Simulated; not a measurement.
**What DFT gives for NbPd$_{2}$**

```yaml
crystal:
  lattice:
    - [0.00000, 3.52941, 3.52941]
    - [3.52941, 0.00000, 3.52941]
    - [3.52941, 3.52941, 0.00000]
  atoms:
    - { symbol: Nb, position: [0.00000, 0.00000, 0.00000] }
    - { symbol: Nb, position: [0.25000, 0.25000, 0.25000] }
    - { symbol: Pd, position: [0.62500, 0.62500, 0.62500] }
    - { symbol: Pd, position: [0.12500, 0.62500, 0.62500] }
    - { symbol: Pd, position: [0.62500, 0.62500, 0.12500] }
    - { symbol: Pd, position: [0.62500, 0.12500, 0.62500] }
```

Method: PBE, no spin polarisation; PAW, plane waves to 420 eV, 8×8×8 Γ-centred mesh, fermi-dirac occupations (width 0.1 eV), atoms fixed.

Problem. What do density and ELF say about some of the short contacts?

Solution. Pd–Pd at 2.50 Å: least valence density 0.49 e/Å³ and ELF 0.23 there. Nb–Pd at 2.93 Å: least valence density 0.25 e/Å³ and ELF 0.21 there. Nb–Nb at 3.06 Å: least valence density 0.25 e/Å³ and ELF 0.38 there. These are pseudo-fields; inside the PAW spheres they differ from the all-electron ones.

Problem. Is the cell too large or too small?

Solution. The pressure is 29.5 GPa (compression positive), so with the atoms held at these fractions the cell would first expand.

Problem. Which element gives electrons and which takes them?

Solution. Bader charges in e: Nb +1.01, Pd -0.51. In the mean Nb gives up most and Pd takes most.

Problem. What happens at the Fermi level?

Solution. It is a metal, with about 8.2 states/eV a cell as the mean within 0.25 eV of the Fermi level, mostly Nb d (60 %) and Pd d (29 %).

Problem. Are the atoms at rest?

Solution. The forces vanish by the symmetry of the sites.

Origin: a known structure type with other elements, at an estimated volume, so it need not be a known compound. Caveats: many states at the Fermi level without spin polarisation, so a magnetic state may lie lower; atoms or cell far from equilibrium.

Time and hardware: the run behind this (6 atoms in its input) took 40 s of wall time on one thread (processor not recorded). The program was a development build.
